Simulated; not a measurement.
Trial structures of Al3VN4: starts and ends

All numbers below come from an electronic-structure code, DFT PBE, scalar-relativistic, plane waves, PAW. All cells share a 420 eV cutoff and Γ-centred k meshes spaced at most about 0.3 Å⁻¹ (about 0.25 or finer for metals, 2π included). Collinear spin in cells that started with moments and kept them past the coarse steps, no spin elsewhere.

Each guess was relaxed in cell and atoms at zero pressure, within the symmetry of its start. All energies are static (0 K, no zero-point motion). Coordination counts N atoms around Al and V (those within 1.25 times the shortest such distance or 1.15 times the sum of covalent radii). For orderings, «n of Z unlike» gives the unlike atoms among the Z nearest shared sites at the start, averaged over those sites.

```json
{"guess": "1", "made from": "Al/V on tungsten carbide sites, 1.0 of 8 unlike", "start group": "P-6m2", "V start (Å³/atom)": "12.7", "end group": "P-6m2", "V end (Å³/atom)": "8.9", "coordination at the end": "Al 6, V 6", "gap on mesh (eV)": "0.12", "largest moment (μB)": "-", "E over the lowest end (meV/atom)": "364"}
{"guess": "2", "made from": "Al/V on rock salt sites, 4.0 of 12 unlike", "start group": "P4/mmm", "V start (Å³/atom)": "12.7", "end group": "P4/mmm", "V end (Å³/atom)": "8.6", "coordination at the end": "Al 6, V 6", "gap on mesh (eV)": "0", "largest moment (μB)": "0.7", "E over the lowest end (meV/atom)": "0"}
{"guess": "3", "made from": "Al/V on rock salt sites, 5.0 of 12 unlike", "start group": "Cmmm", "V start (Å³/atom)": "12.7", "end group": "Cmmm", "V end (Å³/atom)": "8.7", "coordination at the end": "Al 6, V 6", "gap on mesh (eV)": "0", "largest moment (μB)": "1.3", "E over the lowest end (meV/atom)": "22"}
{"guess": "4", "made from": "Al/V on rock salt sites, 6.0 of 12 unlike", "start group": "Pm-3m", "V start (Å³/atom)": "12.7", "end group": "?", "V end (Å³/atom)": "?", "coordination at the end": "?", "gap on mesh (eV)": "?", "largest moment (μB)": "?", "E over the lowest end (meV/atom)": "?"}
```

Guess 4 as it starts:

```cif
data_structure
_symmetry_space_group_name_H-M 'P 1'
_symmetry_Int_Tables_number 1
_cell_length_a 4.6703
_cell_length_b 4.6703
_cell_length_c 4.6703
_cell_angle_alpha 90.000
_cell_angle_beta 90.000
_cell_angle_gamma 90.000
_cell_volume 101.87
loop_
_atom_site_label
_atom_site_type_symbol
_atom_site_fract_x
_atom_site_fract_y
_atom_site_fract_z
_atom_site_occupancy
Al1 Al 0.50000 0.00000 0.00000 1
Al2 Al 0.00000 0.00000 0.50000 1
Al3 Al 0.00000 0.50000 0.00000 1
V1 V 0.50000 0.50000 0.50000 1
N1 N 0.00000 0.50000 0.50000 1
N2 N 0.50000 0.50000 0.00000 1
N3 N 0.00000 0.00000 0.00000 1
N4 N 0.50000 0.00000 0.50000 1
```

Problem. Predict the end of this guess and its energy over the lowest end.

Solution. It ends in Al and V ordered on rock salt sites, space group Pm-3m (No. 221), with a = 4.105 Å, 8.6 Å³/atom and no gap; its coordination is Al 6, V 6, with moments up to 1.0 μB. It lies 46 meV/atom over the lowest end, above guess 3 and below guess 1. Counting N atoms around Al and V, this end and the lowest (guess 2) both have Al 6, V 6.

```
Al V N
1.0
     4.10505    0.00000    0.00000
     0.00000    4.10505    0.00000
     0.00000    0.00000    4.10505
Al V N
3 1 4
Direct
  0.50000 0.00000 0.00000
  0.00000 0.00000 0.50000
  0.00000 0.50000 0.00000
  0.50000 0.50000 0.50000
  0.00000 0.50000 0.50000
  0.50000 0.50000 0.00000
  0.00000 0.00000 0.00000
  0.50000 0.00000 0.50000
```

The zero of energy is the elements' standard structures at the same level (N₂ as a molecule); no fitted shifts are applied.

Problem. Is the lowest end bound against the elements?

Solution. Yes: its formation energy is −1.07 eV/atom. A negative formation energy is needed for stability but isn't enough: competing phases decide.

Kohn–Sham gaps at this level usually fall short of measured ones. Another magnetic order may lie lower. Trial moments died out on the coarse mesh in P-6m2; another magnetic start might hold. Cells relaxed within their symmetry can be saddle points. A lower structure may well exist outside this small set. Some candidate types were left out of the draw beforehand, so a known form may be missing.

Wall time of the runs with 8 atoms in the input, where recorded: PBE single point, 17 s; PBE cell relaxation (4 runs), 39 s to 3.8 min each. They ran on one thread of Intel Xeon Platinum 8259CL (Skylake/Cascade Lake). Launch command: `dft run input.yaml --threads 1 --pin off --max-ram 2560MiB --backend cpu --events-out ev --progress --plain --runs-dir out`. The times give a sense of scale, and aren't a controlled comparison. The hosts were shared, so the times are rough. The program was a development build.
